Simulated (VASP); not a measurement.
A run of VASP 6.6.1 is set up as follows.

File INCAR:

```
PREC = Accurate
ENCUT = 400
EDIFF = 1E-6
ISMEAR = 0
SIGMA = 0.005
LREAL = F
LASPH = T
NELM = 60
ALGO = Fast
ISIF = 2
LWAVE = F
LCHARG = F
GGA = PE
IVDW = 12
ISYM = 0
```

Contents of KPOINTS:

```
Automatic mesh
0
Gamma
  1 1 1
```

File POSCAR:

```
HO
1.0
   12.9224456750      0.0000000000      0.0000000000
    0.0000000000     13.4224456750      0.0000000000
    0.0000000000      0.0000000000     13.9224456750
O H
2 2
Direct
    0.5240000000      0.5226000000      0.5505000000
    0.5242000000      0.4872000000      0.4511000000
    0.4817000000      0.4709000000      0.5804000000
    0.4826000000      0.5392000000      0.4209000000
```

Potentials or basis: VASP PAW PBE potentials, release 64 (O, H).

Command:

```sh
$ cat potpaw_PBE.64/O/POTCAR potpaw_PBE.64/H/POTCAR > POTCAR
$ mpirun -np 4 vasp_gam > vasp.out
```

Problem. Estimate the largest force.

Solution. 0.180 eV/Å.

Problem. What does it give for the dispersion energy per atom?

Solution. -0.006 eV.

Problem. Estimate the gap between the frontier levels.

Solution. 4.93 eV.

Forces in eV/Å, atoms in the order of the input:
```
O    0.069  0.120  0.089
O    0.082 -0.135 -0.085
H   -0.071 -0.089  0.087
H   -0.080  0.104 -0.091
```

 Expect the measured gap to be larger: semilocal functionals such as PBE lack the derivative discontinuity.

The PBE+D3(BJ) single point behind this (4 atoms in its input) took 25 s (wall time) on 4 MPI ranks of Intel Xeon 6975P-C (Granite Rapids). The host was shared with other jobs, which can slow a run.
